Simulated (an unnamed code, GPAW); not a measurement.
## Cutoff, mesh and smearing for blue phosphorene bilayer, AA

Aim: the settings at which the work function of blue phosphorene bilayer, AA stops moving. Where a layer proves gapped, the work function hangs on where the smearing puts the Fermi level, and the band edges take its place.

Program: GPAW 26.7.0 and the unnamed code. Level of theory: unnamed-code plane waves; layer without images along its normal, relaxation of atoms and in-plane cell, with D3(BJ) dispersion, in the first sound run; inputs show where later runs differ. Results are calculated unless marked as measured.

## Step 1: The structure

The cell holds 4 atoms: 4 P. Its edges and angles: a = 3.280 Å, b = 3.280 Å, c = 23.680 Å, α = 90.0°, β = 90.0°, γ = 120.0°. Regions: layer 1: blue phosphorene, 2 atoms (2 P); layer 2: blue phosphorene, 2 atoms (2 P). Vacuum lies along c.

## Step 2: Relaxing the atoms

The atoms are relaxed first, since the surface dipole, and with it the work function, follows the positions of the outer layers.

File input.yaml:

```yaml
crystal:
  lattice:
    - [3.28, 0.0, 0.0]
    - [-1.64, 2.8405633244, 0.0]
    - [0.0, 0.0, 23.6799999985]
  atoms:
    - { symbol: P, position: [0.6666666667, 0.3333333333, 0.3800675676] }
    - { symbol: P, position: [0.3333333333, 0.6666666667, 0.4324324324] }
    - { symbol: P, position: [0.6666666667, 0.3333333333, 0.5675675676] }
    - { symbol: P, position: [0.3333333333, 0.6666666667, 0.6199324324] }
  periodic: [true, true, false]
kpoints:
  mp_grid: { grid: [12, 12, 1] }
hamiltonian:
  xc: pbe
  dispersion: d3bj
scf:
  occupations: { method: fermi_dirac, width: 0.05 }
relax:
  f_tol: 0.01
  max_steps: 90
  cell: {}
```

The run is started by

```
$ dft run input.yaml --threads 4 --pin off --max-ram 8192MiB --backend cpu --events-out ev --progress --plain --runs-dir out
```

Numbers of over 12 decimals in the logs are rounded to 6 here.

The log of the run:

```text
Warning: crystal.periodic: the lattice vector that does not repeat stood 0.000° off the slab's normal, 23.680 Å along it as the deck builds it. The run solves the slab on a vector along the normal, 35.160 Å long, with every atom where it was (on the deck's vector they left 18.00 Å outside them, and the widest stretch free of ions among them is 3.20 Å). A fractional position that the run reports is one of the run's ce [...]
crystal.periodic: the lattice vector that does not repeat stood 0.000° off the slab's normal, 23.680 Å along it as the deck builds it. The run solves the slab on a vector along the normal, 35.160 Å long, with every atom where it was (on the deck's vector they left 18.00 Å outside them, and the widest stretch free of ions among them is 3.20 Å). A fractional position that the run reports is one of the run's cell, which [...]
Engine: dft, x86_64-unknown-linux-gnu
Pseudopotentials: kind: paw
Pseudopotential: P, paw, valence charge 5, recommended cutoff 420 eV (normal), P.paw
Functional definition: PBE
  parameter kappa = 0.804
  parameter beta = 0.066725
  exchange = pbe_x(kappa = kappa, mu = beta*pi^2/3)
  correlation = pbe_c(beta = beta)
Crystal: 4 atoms, lattice volume = 327.587 Å³
Basis set: ecut = 420 eV, 6537 PW (Γ), exchange–correlation on 48×48×480 points (8 copies of the dense FFT grid, shifted against one another)
Bands: 14, of which v1, the nominal top of the filled ones, is band 10 counted from 1 (9 counted from 0)
Symmetry: 12 space group operations
Space group: P-3m1 (ITA 164), of the structure as read, at distance tolerance 6.9e-5 Å
k-points: 19 of 144
Non-local potential: P, projectors of the file, l = 0: 2, l = 1: 2, l = 2: 2
PAW form: soft (Blöchl's): semilocal exchange-correlation on the pseudo side does not see the compensation charge
PAW one-centre angular grid: P, 110 points (default); XC on 64 Gauss nodes
Initial density: superposition of atomic densities (neutral atoms: chi_scale 0, normalization atom), corrected by the library's trained network
Initial wavefunctions: pseudopotential atomic-orbital guess
Functional: x = pbe(κ = 0.804, μ = 0.219515), c = pbe(β = 0.066725)
SCF iter   1: F=—  HF=-3023.674033 eV  |F-HF|=—  |Δ(HF+E_count)|=         —  Δρ=1.41e-3  dr2=4.06e-2  ethr=1.77e-3  ⟨swp⟩=12.5  Hψ=2920  notcnv=0
preconditioner: auto → Resta (q_TF=auto, 1.712 Å⁻¹)  ε∞=2.1  [insulator: Δε(μ)=1.011 eV  Ē_g=8.764 eV  σ=0.050 eV  W_gap=1.00  n_scr=18 (ndim 8)  ℏωp=9.2 eV  f_vac=0.713  D(μ)=0.00/eV (n_scr^D=0)  ε∞_Penn≈2.1  vacuum switching on, ρ_ref=5.6e-3 e/Å³]
SCF iter   2: F=—  HF=-3023.672912 eV  |F-HF|=—  |Δ(HF+E_count)|=   1.12e-3  Δρ=1.40e-3  dr2=3.32e-2  ethr=2.03e-4  ⟨swp⟩=4.2  Hψ=729  notcnv=0
SCF iter   3: F=—  HF=-3023.668587 eV  |F-HF|=—  |Δ(HF+E_count)|=   4.33e-3  Δρ=5.40e-4  dr2=1.39e-3  ethr=1.66e-4  ⟨swp⟩=2.2  Hψ=426  notcnv=0
SCF iter   4: F=—  HF=-3023.668674 eV  |F-HF|=—  |Δ(HF+E_count)|=   8.73e-5  Δρ=1.29e-4  dr2=8.21e-5  ethr=6.96e-6  ⟨swp⟩=3.2  Hψ=580  notcnv=0
SCF iter   5: F=—  HF=-3023.668661 eV  |F-HF|=—  |Δ(HF+E_count)|=   1.34e-5  Δρ=4.06e-5  dr2=1.17e-5  ethr=4.11e-7  ⟨swp⟩=2.9  Hψ=551  notcnv=0
SCF iter   6: F=—  HF=-3023.668661 eV  |F-HF|=—  |Δ(HF+E_count)|=   3.49e-7  Δρ=1.03e-5  dr2=9.94e-7  ethr=5.85e-8  ⟨swp⟩=2.8  Hψ=521  notcnv=0
SCF iter   7: F=-3023.668661 eV  HF=-3023.668661 eV  |F-HF|=2.06e-8  |Δ(HF+E_count)|=   9.52e-8  Δρ=2.15e-6  dr2=3.80e-8  ethr=5.00e-10  ⟨swp⟩=5.5  Hψ=1636  notcnv=0
SCF 1 converged in 7 iterations: F = -3023.668661 eV  dr2 = 3.80e-8
  greatest PAW one-centre occupation: 0.818 electrons in one spin orbital (limit 2), on the P atom at site 3 (counted from 0), in its partial waves of l = 0
relax step   1: F+E_penalty+E_count = -3023.66866076 eV  Δ(F+E_penalty+E_count) = +0.000e0 eV  max|allowed force component| = 1.549e-2 eV/Å  Δτ_max = 0.0000 Å  P = -1.422 N/m  Ω = 327.587 Å³  fix = [c, alpha, beta]  reactions: c -0.000 N/m  (7 SCF iters, dr2 threshold 1.00e-7 eV, accepted)
Crystal: 4 atoms, lattice volume = 321.628 Å³
Basis set: ecut = 420 eV, 6417 PW (Γ), exchange–correlation on 48×48×480 points (8 copies of the dense FFT grid, shifted against one another)
Initial density: handed on by an earlier stage of this run
Initial wavefunctions: those handed on with the density
iter 1 solved again at ethr=2.75e-4 eV; its pass at ethr=3.10e-3 eV (dr2=5.51e-2 eV) is discarded
SCF iter   1: F=—  HF=-3023.669372 eV  |F-HF|=—  |Δ(HF+E_count)|=         —  Δρ=5.44e-3  dr2=5.64e-2  ethr=2.75e-4  ⟨swp⟩=2.6  Hψ=3228  notcnv=0
preconditioner: auto → Resta (q_TF=auto, 1.717 Å⁻¹)  ε∞=2.1  [insulator: Δε(μ)=0.537 eV  Ē_g=8.815 eV  σ=0.050 eV  W_gap=0.99  n_scr=18 (ndim 8)  ℏωp=9.3 eV  f_vac=0.718  D(μ)=0.01/eV (n_scr^D=0)  ε∞_Penn≈2.1  vacuum switching on, ρ_ref=5.6e-3 e/Å³]
SCF iter   2: F=—  HF=-3023.665769 eV  |F-HF|=—  |Δ(HF+E_count)|=   3.60e-3  Δρ=2.75e-3  dr2=1.78e-2  ethr=2.75e-4  ⟨swp⟩=2.7  Hψ=443  notcnv=0
SCF iter   3: F=—  HF=-3023.667145 eV  |F-HF|=—  |Δ(HF+E_count)|=   1.38e-3  Δρ=1.42e-3  dr2=1.90e-2  ethr=8.90e-5  ⟨swp⟩=3.3  Hψ=562  notcnv=0
SCF iter   4: F=—  HF=-3023.665180 eV  |F-HF|=—  |Δ(HF+E_count)|=   1.97e-3  Δρ=1.69e-4  dr2=1.09e-4  ethr=8.90e-5  ⟨swp⟩=2.4  Hψ=373  notcnv=0
SCF iter   5: F=—  HF=-3023.665174 eV  |F-HF|=—  |Δ(HF+E_count)|=   6.00e-6  Δρ=3.47e-5  dr2=3.88e-6  ethr=5.47e-7  ⟨swp⟩=3.8  Hψ=622  notcnv=0
SCF iter   6: F=-3023.665174 eV  HF=-3023.665174 eV  |F-HF|=1.99e-7  |Δ(HF+E_count)|=   5.56e-7  Δρ=1.05e-5  dr2=3.63e-7  ethr=2.00e-9  ⟨swp⟩=7.9  Hψ=1553  notcnv=0
SCF 2 converged in 6 iterations: F = -3023.665174 eV  dr2 = 3.63e-7
  greatest PAW one-centre occupation: 0.819 electrons in one spin orbital (limit 2), on the P atom at site 3 (counted from 0), in its partial waves of l = 0
relax step   2: F+E_penalty+E_count = -3023.66517414 eV  Δ(F+E_penalty+E_count) = +3.487e-3 eV  max|allowed force component| = 2.881e-1 eV/Å  Δτ_max = 0.1450 Å  P = +0.065 N/m  Ω = 321.628 Å³  energy of the carried Pulay correction = +1.875e-4 eV  fix = [c, alpha, beta]  (6 SCF iters, dr2 threshold 4.00e-7 eV, rejected (line search))
Crystal: 4 atoms, lattice volume = 321.107 Å³
Basis set: ecut = 420 eV, 6393 PW (Γ), exchange–correlation on 48×48×480 points (8 copies of the dense FFT grid, shifted against one another)
iter 1 solved again at ethr=2.84e-4 eV; its pass at ethr=3.10e-3 eV (dr2=5.68e-2 eV) is discarded
SCF iter   1: F=—  HF=-3023.678714 eV  |F-HF|=—  |Δ(HF+E_count)|=         —  Δρ=5.45e-3  dr2=5.71e-2  ethr=2.84e-4  ⟨swp⟩=2.2  Hψ=3148  notcnv=0
preconditioner: auto → Resta (q_TF=auto, 1.718 Å⁻¹)  ε∞=2.1  [insulator: Δε(μ)=1.056 eV  Ē_g=8.832 eV  σ=0.050 eV  W_gap=1.00  n_scr=18 (ndim 8)  ℏωp=9.3 eV  f_vac=0.708  D(μ)=0.00/eV (n_scr^D=0)  ε∞_Penn≈2.1  vacuum switching on, ρ_ref=5.7e-3 e/Å³]
SCF iter   2: F=—  HF=-3023.676203 eV  |F-HF|=—  |Δ(HF+E_count)|=   2.51e-3  Δρ=2.75e-3  dr2=2.11e-2  ethr=2.84e-4  ⟨swp⟩=2.3  Hψ=433  notcnv=0
SCF iter   3: F=—  HF=-3023.677382 eV  |F-HF|=—  |Δ(HF+E_count)|=   1.18e-3  Δρ=1.52e-3  dr2=2.14e-2  ethr=1.06e-4  ⟨swp⟩=2.6  Hψ=498  notcnv=0
SCF iter   4: F=—  HF=-3023.675261 eV  |F-HF|=—  |Δ(HF+E_count)|=   2.12e-3  Δρ=1.80e-4  dr2=1.05e-4  ethr=1.06e-4  ⟨swp⟩=2.2  Hψ=381  notcnv=0
SCF iter   5: F=—  HF=-3023.675397 eV  |F-HF|=—  |Δ(HF+E_count)|=   1.36e-4  Δρ=3.67e-5  dr2=6.60e-6  ethr=5.23e-7  ⟨swp⟩=3.5  Hψ=628  notcnv=0
SCF iter   6: F=—  HF=-3023.675393 eV  |F-HF|=—  |Δ(HF+E_count)|=   4.13e-6  Δρ=9.83e-6  dr2=3.29e-7  ethr=3.30e-8  ⟨swp⟩=3.2  Hψ=558  notcnv=0
SCF iter   7: F=—  HF=-3023.675376 eV  |F-HF|=—  |Δ(HF+E_count)|=   1.68e-5  Δρ=2.95e-6  dr2=3.27e-8  ethr=1.65e-9  ⟨swp⟩=3.1  Hψ=579  notcnv=0
SCF iter   8: F=—  HF=-3023.675376 eV  |F-HF|=—  |Δ(HF+E_count)|=   1.92e-9  Δρ=5.28e-7  dr2=1.06e-9  ethr=1.64e-10  ⟨swp⟩=2.9  Hψ=544  notcnv=0
SCF iter   9: F=—  HF=-3023.675376 eV  |F-HF|=—  |Δ(HF+E_count)|=  3.19e-10  Δρ=1.24e-7  dr2=6.68e-11  ethr=5.29e-12  ⟨swp⟩=2.8  Hψ=579  notcnv=0
SCF iter  10: F=-3023.675376 eV  HF=-3023.675376 eV  |F-HF|=1.46e-11  |Δ(HF+E_count)|=  1.90e-10  Δρ=1.20e-8  dr2=7.68e-13  ethr=1.00e-12  ⟨swp⟩=9.3  Hψ=1794  notcnv=0
SCF 3 converged in 10 iterations: F = -3023.675376 eV  dr2 = 7.68e-13
relax step   3: F+E_penalty+E_count = -3023.67537597 eV  Δ(F+E_penalty+E_count) = -6.715e-3 eV  max|allowed force component| = 6.295e-2 eV/Å  Δτ_max = 0.0061 Å  P = +0.226 N/m  Ω = 321.107 Å³  energy of the carried Pulay correction = +2.040e-4 eV  fix = [c, alpha, beta]  reactions: c +0.000 N/m  (10 SCF iters, accepted)
[...]
relax step   4: F+E_penalty+E_count = -3023.67642447 eV  Δ(F+E_penalty+E_count) = -1.048e-3 eV  max|allowed force component| = 4.327e-2 eV/Å  Δτ_max = 0.0493 Å  P = +0.071 N/m  Ω = 322.318 Å³  energy of the carried Pulay correction = +1.656e-4 eV  fix = [c, alpha, beta]  reactions: c +0.000 N/m  (6 SCF iters, dr2 threshold 2.48e-7 eV, accepted)
[...]
relax step   5: F+E_penalty+E_count = -3023.67657411 eV  Δ(F+E_penalty+E_count) = -1.496e-4 eV  max|allowed force component| = 3.531e-3 eV/Å  Δτ_max = 0.0117 Å  P = -0.000 N/m  Ω = 322.351 Å³  energy of the carried Pulay correction = +1.646e-4 eV  fix = [c, alpha, beta]  reactions: c -0.000 N/m  (5 SCF iters, dr2 threshold 1.17e-7 eV, accepted)
Initial wavefunctions: pseudopotential atomic-orbital guess (no wavefunctions were taken with the density)
iter 1 solved again at ethr=4.11e-7 eV; its pass at ethr=3.10e-3 eV (dr2=8.22e-5 eV) is discarded
SCF iter   1: F=—  HF=-3023.676455 eV  |F-HF|=—  |Δ(HF+E_count)|=         —  Δρ=7.09e-6  dr2=7.31e-8  ethr=4.11e-7  ⟨swp⟩=5.3  Hψ=4187  notcnv=0
eigensolver tolerance schedule: the retry pair's looser diagonalisation over-reported the residual by 1122.96 of it (diagonalisation noise at 0.17 of the residual, at the tolerance the schedule requests for it); recorded, not acted on — ethr = c·dr2/N_el stays at c = 1.0e-1
SCF iter   2: F=—  HF=-3023.676438 eV  |F-HF|=—  |Δ(HF+E_count)|=   1.71e-5  Δρ=3.45e-6  dr2=1.67e-8  ethr=3.66e-10  ⟨swp⟩=4.4  Hψ=821  notcnv=0
SCF iter   3: F=—  HF=-3023.676438 eV  |F-HF|=—  |Δ(HF+E_count)|=   2.68e-8  Δρ=1.19e-6  dr2=2.75e-8  ethr=8.37e-11  ⟨swp⟩=3.1  Hψ=537  notcnv=0
SCF iter   4: F=—  HF=-3023.676438 eV  |F-HF|=—  |Δ(HF+E_count)|=   2.65e-9  Δρ=4.14e-7  dr2=3.58e-10  ethr=8.37e-11  ⟨swp⟩=2.6  Hψ=388  notcnv=0
SCF iter   5: F=—  HF=-3023.676438 eV  |F-HF|=—  |Δ(HF+E_count)|=  6.06e-10  Δρ=1.58e-7  dr2=3.86e-11  ethr=1.79e-12  ⟨swp⟩=3.3  Hψ=572  notcnv=0
SCF iter   6: F=-3023.676438 eV  HF=-3023.676438 eV  |F-HF|=3.23e-11  |Δ(HF+E_count)|=  1.16e-10  Δρ=2.30e-8  dr2=1.75e-12  ethr=1.00e-12  ⟨swp⟩=9.2  Hψ=1782  notcnv=0
SCF 6 converged in 6 iterations: F = -3023.676438 eV  dr2 = 1.75e-12
relax step   6: F+E_penalty+E_count = -3023.67643753 eV  Δ(F+E_penalty+E_count) = +1.366e-4 eV  max|allowed force component| = 3.537e-3 eV/Å  Δτ_max = 0.0000 Å  P = -0.005 N/m  Ω = 322.351 Å³  fix = [c, alpha, beta]  reactions: c -0.000 N/m  stress off target by 5.02e-3 N/m on what of the cell is left free  SCF on the basis re-selected at this cell (its energy is not comparable with the rows above)  (6 SCF iters)
basis re-selected at this cell: Δ(F+E_penalty+E_count) = +1.366e-4 eV, ΔP = -0.005 N/m vs the last step (what re-selecting the basis moved, of the pressure what is left beyond the Pulay correction that the steps carried, after the strain that the cell walked since its last selection, with what the two solves' SCF thresholds leave and, on support functions, any second-order correction that the steps lacked; it is no m [...]
SCF converged after 6 iterations
Free energy (F): -3023.676438 eV
Harris-Foulkes:  -3023.676438 eV  (|F-HF|=3.23e-11)
Internal energy: -3023.676426 eV  (E = F + TS)
E sigma→0 (E₀):  -3023.676432 eV
Entropy (-TS):   -0.000011 eV (-0.003 meV/atom)
Fermi energy:    -4.987982 eV
--- Per-component energies (eV) ---
  E_band       = -228.731486
  E_kinetic    = 279.010637
  E_local      = -24368.342841  (includes V_loc(G=0)·N_el)
  E_nonlocal   = 136.104598
  E_hartree    = 11997.846031
  E_xc         = -244.466202
  E_vxc        = -241.021031  (∫ρ·V_xc dr)
  E_paw        = -2277.382318  (= ΣΔE_a)
  E_vpaw       = -30.174898  (= ΣTr[D̂ρ^β])
  E_aug_tail   = 0.000013  (compensation charges beyond the density's cutoff)
  E_ewald      = 11454.648812
  E_disp       = -1.095157  (pairwise vdW)
  E_smearing   = -0.000011  (= −TS)
  E_closure    = 0.000000  (closes the sum)
  Σ components = -3023.676438   (vs F -3023.676438, Δ=0.00e0)
--- Forces (eV/Å), atoms counted from 1 ---
  atom   1  P     -0.00000000     0.00000000    -0.00248729
  atom   2  P      0.00000000    -0.00000000     0.00353729
  atom   3  P     -0.00000000     0.00000000    -0.00353729
  atom   4  P      0.00000000    -0.00000000     0.00248729
  max |Σ_I F_I| component: 8.67e-19 eV/Å
--- 2D stress c σ (N/m, compression-positive) ---
       -0.005017      -0.000000      -0.000000
       -0.000000      -0.005017      -0.000000
       -0.000000      -0.000000      -0.000000
  P = ½ c Tr σ = -0.0050 N/m
--- Relaxed structure (5 steps of the walk, 4 accepted, 1 SCFs on fresh bases) ---
  F+E_penalty+E_count = -3023.67643753 eV   max|allowed force component| = 3.537e-3 eV/Å   (the final SCF, on the basis selected at the relaxed cell)
  cell:  # Å, volume = 322.3508 Å³
    - [3.253679, 0.0, 0]
    - [-1.626839, 2.817768, 0]
    - [0, 0, 35.160000]
  atoms:
    - { symbol: P, position: [0.666667, 0.333333, 0.256923] }
    - { symbol: P, position: [0.333333, 0.666667, 0.292335] }
    - { symbol: P, position: [0.666667, 0.333333, 0.381158] }
    - { symbol: P, position: [0.333333, 0.666667, 0.416570] }
```

It took 12 s on 4 threads of Intel Xeon Platinum 8488C (Sapphire Rapids), shared host; peak memory 0.63 GiB.

Relaxation path:

| step | energy less that of the first step (eV) | largest force component (eV/Å) | volume (Å³) |
| --- | --- | --- | --- |
| 1 | 0.0000 | 0.0155 | 327.59 |
| 2 | 0.0035 | 0.2881 | 321.63 |
| 3 | -0.0067 | 0.0630 | 321.11 |
| 4 | -0.0078 | 0.0433 | 322.32 |
| 5 | -0.0079 | 0.0035 | 322.35 |
| 6* | -0.0078 | 0.0035 | 322.35 |

Relaxation steps marked * repeat the geometry before them on a plane-wave basis chosen anew for their cell, so energy and pressure can jump there. Relaxation step 2 was tried and not accepted.

The run keeps the 12 symmetry operations that it works with, so distortions that break them were not tested.

| cell as run | before | after | change |
| --- | --- | --- | --- |
| a (Å) | 3.280 | 3.254 | -0.8 % |
| b (Å) | 3.280 | 3.254 | -0.8 % |

The atoms that moved most (Å, along periodic axes as changes of fractional coordinates times the final cell, across vacuum about the mean position):

| atom | dx | dy | dz | length |
| --- | --- | --- | --- | --- |
| P3 | 0.000 | 0.000 | -0.038 | 0.038 |
| P2 | 0.000 | 0.000 | 0.038 | 0.038 |
| P1 | 0.000 | 0.000 | 0.033 | 0.033 |
| P4 | 0.000 | 0.000 | -0.033 | 0.033 |

Final coordinates:

```cif
data_structure
_symmetry_space_group_name_H-M 'P 1'
_symmetry_Int_Tables_number 1
_cell_length_a 3.2537
_cell_length_b 3.2537
_cell_length_c 35.1600
_cell_angle_alpha 90.000
_cell_angle_beta 90.000
_cell_angle_gamma 120.000
_cell_volume 322.35
loop_
_atom_site_label
_atom_site_type_symbol
_atom_site_fract_x
_atom_site_fract_y
_atom_site_fract_z
_atom_site_occupancy
P1 P 0.66667 0.33333 0.25692 1
P2 P 0.33333 0.66667 0.29233 1
P3 P 0.66667 0.33333 0.38116 1
P4 P 0.33333 0.66667 0.41657 1
```

Numbers from this step:

```
free energy         : -3023.6764 eV
gap by band count   : 0.9299 eV
symmetry operations : 12
```

The relaxation lowered the energy of the cell by 0.00778 eV.

(Continued in part 2 of 3.)

[Logs are printed without paths, hosts, clocks, repeated set-up lines and the standing remarks that a program may print on its own settings, such as how far it seeks lower states.]

[Hosts, paths, dates, database ids (printed as entryN), source tags and the programs' standing remarks are cut or masked in the printed files.]
